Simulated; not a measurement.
The calculation used DFT PBE, scalar-relativistic, plane waves, PAW. Cutoff 420 eV, Γ-centred meshes of about 0.25 Å⁻¹ or finer for metals and 0.3 Å⁻¹ for insulators (2π included), Gaussian smearing. No spin polarisation.

Relaxed structures of GaSi2S2, with energies over the first row. Coordination counts S atoms around Ga and Si (those within 1.25 times the shortest such distance or 1.15 times the sum of covalent radii, 1.27 where that leaves under three; the shortest distance is added where it exceeds 1.18 times the sum of covalent radii; a slash parts the counts of unlike sites).

```json
{"#": "1", "form": "P-3m1", "sites": "Ga 1a; Si 2d; S 2d", "V (Å³/atom)": "20.9", "coordination": "Ga 6, Si 1", "ΔE (meV/atom)": "0"}
{"#": "2", "form": "P-3m1", "sites": "Ga 2d; Si 2d, 2d; S 2d, 2d", "V (Å³/atom)": "25.7", "coordination": "Ga 3, Si 3/4 from 4.1 Å", "ΔE (meV/atom)": "26"}
{"#": "3", "form": "R-3m", "sites": "Ga 3a; Si 6c; S 6c", "V (Å³/atom)": "20.3", "coordination": "Ga 6 from 3.7 Å, Si 3", "ΔE (meV/atom)": "70"}
```

A further structure, relaxed alike:

```cif
data_structure
_symmetry_space_group_name_H-M 'P6_3/mmc'
_symmetry_Int_Tables_number 194
_cell_length_a 3.3130
_cell_length_b 3.3130
_cell_length_c 20.4713
_cell_angle_alpha 90.000
_cell_angle_beta 90.000
_cell_angle_gamma 120.000
_cell_volume 194.59
loop_
_atom_site_label
_atom_site_type_symbol
_atom_site_symmetry_multiplicity
_atom_site_Wyckoff_symbol
_atom_site_fract_x
_atom_site_fract_y
_atom_site_fract_z
_atom_site_occupancy
Ga1 Ga 2 c 0.66667 0.33333 0.75000 1
Si1 Si 4 e 0.00000 0.00000 0.65653 1
S1 S 4 f 0.66667 0.33333 0.09283 1
```

**Question.** Place it among the others.

**Answer.** It is the highest, 96 meV/atom above row 1, with space group P6_3/mmc (No. 194) and 19.5 Å³/atom. The shortest distance is 2.31 Å (Si–S) in this cell and 2.17 Å (Si–S) in row 1. Row 1 holds Si–Si nets (shortest 2.39 Å); in this cell the shortest Si–Si distance is 3.31 Å. Ga is surrounded by 6 Si at 2.71 Å; around Si lie 3 S at 2.31 Å and 3 Ga at 2.71 Å; S has 3 Si at 2.31 Å.

The k mesh leaves some 4 meV/atom of noise in the energy of each metallic cell. No dispersion correction is applied, so the spacing and binding between layers, chains or molecules are poorly described (P-3m1 at 25.7 Å³/atom, R-3m, P6_3/mmc), and this can change margins and order among such cells. In P-3m1 at 20.9 Å³/atom, R-3m an odd number of electrons in the primitive cell allows no gap without spin; a larger cell or a magnetic state could open one. With atoms moved at random, row 1 and row 2 came back. Row 3 and the further cell had no clear such test and can be saddle points.

Wall time of the runs, where recorded: PBE cell relaxation (4 runs, 5 to 10 atoms), 46 s to 3.5 min each on one thread; PBE phonon run, 4.3 min on 3 threads. They ran on AMD EPYC 7R43 (Zen 3). Launch command of the longest: `dft run input.yaml --threads 3 --pin off --max-ram 7680MiB --backend cpu --events-out ev --progress --plain --runs-dir out`. Each time covers all that its run computed. The hosts were shared, and the program was a development build.
